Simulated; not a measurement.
# LaBi: pressure and dispersion energy against volume per atom

Results calculated with an electronic-structure code, not measured. Plane-wave density functional theory, PAW datasets, Gaussian smearing 0.05 eV: one cell with all forces under 0.002 eV/angstrom; stress (xx yy zz yz xz xy) and pressure positive in compression; spin moments; energy counted from the lowest of this functional's runs near zero pressure.

Cell of the first row (space group Fm-3m, No. 225):
```
cell vectors (Å)
   0.0000     3.2555     3.2555
   3.2555     0.0000     3.2555
   3.2555     3.2555     0.0000
atoms (fractions of the cell vectors)
La  0.50000  0.50000  0.50000
Bi  0.00000  0.00000  0.00000
```

Settings of every row: functional revPBE; exact exchange fraction 0; fraction rule fixed; exchange screening 0 Å⁻¹; dispersion D4; spin treatment none; moment partition spheres; spin axis none; wave cutoff 420 eV; k mesh 8x8x8; SCF start atoms; lower state search light; symmetry use detected.

Atom first moment, atom hubbard u: 0 on all atoms.

Limits: no spin-orbit coupling, which matters for these elements.

| row | volume per atom (Å³) | pressure (GPa) | dispersion energy (meV per atom) | energy above zero pressure cell (meV per atom) |
| --- | --- | --- | --- | --- |
| 1 | 34.503 | 2.2 | -536 | 9.45 |
| 2 | 35.221 | 1.04 | -524.7 | 2.27 |
| 3 | 35.368 | 0.82 | -522.4 | 1.42 |
| 4 | 35.561 | 0.53 | -519.4 | 0.62 |
| 5 | 35.94 | 0 | -513.7 | 0 |
| 6 | 36.659 | ? | ? | ? |
| 7 | 37.378 | -1.78 | -492.9 | 8.17 |

Question: what pressure and dispersion energy should row 6 give?

Worked fit of pressure. Take u = (V_r/V)^(2/3) − 1 with V_r = 35.465 Å³ an atom, which is twice the finite (Eulerian) strain; such expansions in the strain, on which the Birch-Murnaghan equation of state is built, carry the rest volume and the bulk modulus. The shown rows have u = 0.0185, 0.00461, 0.00183, -0.0018, -0.00883, -0.03442. Least squares give pressure = 0.674 + 78.55 × u + 210.7 × u² GPa; a straight line predicts inner rows, each left out in turn, worse (root mean square 0.055 against 0.0035 GPa). All shown rows lie on it to the printed digit. The pressure vanishes at u = -0.0088, or V = 35.94 Å³ an atom, and there the bulk modulus at fixed shape and fractions is B = −V dP/dV = (2/3)(1 + u) dP/du = 49.5 GPa. The withheld row has u = -0.02183, so the fit gives 0.674 + 78.55 × (-0.02183) + 210.7 × (-0.02183)² = -0.94 GPa.

The calculation gave -0.93 GPa. The fit lies 0.01 GPa (1.1 % of the value, 0.25 % of the column's range) below it, one unit of the last digit.

Worked fit of dispersion energy. Take u = (V_r/V)^(2/3) − 1 with V_r = 35.465 Å³ an atom, which is twice the finite (Eulerian) strain; such expansions in the strain, on which the Birch-Murnaghan equation of state is built, carry the rest volume and the bulk modulus. The shown rows have u = 0.0185, 0.00461, 0.00183, -0.0018, -0.00883, -0.03442. Least squares give dispersion energy = −520.9 − 815.6 × u − 59 × u² meV per atom. All shown rows lie on it to the printed digit. The withheld row has u = -0.02183, so the fit gives −520.9 − 815.6 × (-0.02183) − 59 × (-0.02183)² = -503.1 meV per atom.

The calculation gave -503.1 meV per atom. The fit meets it to the printed digit.

The other values of row 6: energy above zero pressure cell 2.1 meV per atom.

Timing: 7 timed runs behind this (inputs of 2 atoms) took 0.75 to 0.82 s of wall time each (median 0.77 s), on 4 threads of Arm Neoverse V2. Launch command: `dft run input.yaml --threads 4 --pin off --max-ram 6144MiB --backend cpu --events-out ev --progress --plain --runs-dir out`. The hosts were shared, so the times are rough. The program was a development build.
